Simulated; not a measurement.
# Stability checks on a candidate for SnGeTe2

It was reached by relaxing an invented guess, and it needn't be the stable form of this composition.

These are results of an electronic-structure code, DFT PBE, scalar-relativistic, plane waves, PAW, not measurements. Settings of the last relaxation (4-atom cell): 420 eV, 8×8×6 k points, Gaussian smearing of 0.01 eV, no spin polarisation.

```xyz
4
Lattice="4.5428 0.0000 0.0000 0.0000 4.3736 0.0000 -0.2551 0.0000 6.3128" Properties=species:S:1:pos:R:3 pbc="T T T"
Sn    2.1804    0.0000    3.1230
Ge   -0.0281    2.1868    6.1485
Te    4.3271    2.1868    3.3068
Te    2.0960    0.0000    0.0474
```

The zero of energy is the elements' standard structures at the same level; no fitted shifts are applied. The references include grey tin.

Problem. These tests were run: energy against the elements; random kick, then relaxation without symmetry; phonons on a 2×2×1 q mesh. What do they show?

Solution.

| test | result |
| --- | --- |
| energy against the elements | −0.172 eV/atom |
| random kick, then relaxation without symmetry | returns |
| phonons on a 2×2×1 q mesh | no imaginary mode on the mesh, but the interpolation dips to 13i cm⁻¹ between its points |

It fails none of these tests outright. Other phases of the system weren't compared here, so this isn't yet thermodynamic stability. Undecided within the accuracy: phonons on a 2×2×1 q mesh.

Spin–orbit coupling, which can matter for Te, is left out. The reference form of Te is held partly by dispersion forces, which this level lacks. The kick test ran on a coarse mesh. The run for the phonons used an 8×8×6 k mesh.

Wall time of the runs, where recorded: PBE single point (4 atoms), 5.7 s; PBE cell relaxation (4 atoms), 60 s; PBE phonon run, 23 min. They ran on one thread of Intel Xeon 6975P-C (Granite Rapids). Launch command: `dft run input.yaml --threads 1 --pin off --max-ram 3072MiB --backend cpu --events-out ev --progress --plain --runs-dir out`. The times give a sense of scale, and aren't a controlled comparison. The hosts were shared, so the times are rough. The program was a development build.
